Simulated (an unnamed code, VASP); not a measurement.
# Fe in VASP and in the unnamed code

```
Fe
1.0
     4.23788    0.00000    0.00000
     0.00000    4.60625    0.00000
    -1.90092    0.00000    4.19056
Fe
6
Direct
  0.00000 0.00000 0.00000
  0.00000 0.50000 0.50000
  0.42500 0.36000 0.26500
  0.57500 0.86000 0.23500
  0.57500 0.64000 0.73500
  0.42500 0.14000 0.76500
```

Alike in both runs: task single point; functional PBE; k mesh 6 × 4 × 4; occupations gaussian, width 0.1 eV; collinear spin.

```csv
,VASP,unnamed code
version,VASP 6.6.1,unnamed code
potentials or method,"VASP PAW PBE potentials, release 64 (Fe)","scalar-relativistic, plane waves, PAW"
plane-wave cutoff (eV),520,420
valence electrons in the cell,48,96
```

The unnamed code gave:

- gap on the k mesh at the Fermi level (eV): none
- pressure (GPa): 1.7
- largest component of the traceless stress (GPa): 7.05
- rms of the force components (eV/Å): 0.669
- net moment per atom (μB): 2.42
- size of the moment on the site where the two differ most (μB): 2.53

Task: What did VASP give for the same quantities?

Result: gap on the k mesh at the Fermi level (eV): none; pressure (GPa): 1.8; largest component of the traceless stress (GPa): 6.81; rms of the force components (eV/Å): 0.667; net moment per atom (μB): 2.45; size of the moment on the site where the two differ most (μB): 2.58.

Site moments also hang on the region over which each program counts them. Atom by atom the forces differ by 0.010 eV/Å (rms over components). A gap of «none» marks a metal or a gap that the smearing closes. With one functional, cell and mesh, what is left measures potentials, basis and numerics. The two sets of potentials don't hold the same shells in valence.

Caveats: the k mesh is coarse (spacing up to 0.37 Å⁻¹), so the values aren't converged; forces of over 1 eV/Å show positions far from the minimum, so gaps and moduli don't describe the material at rest.
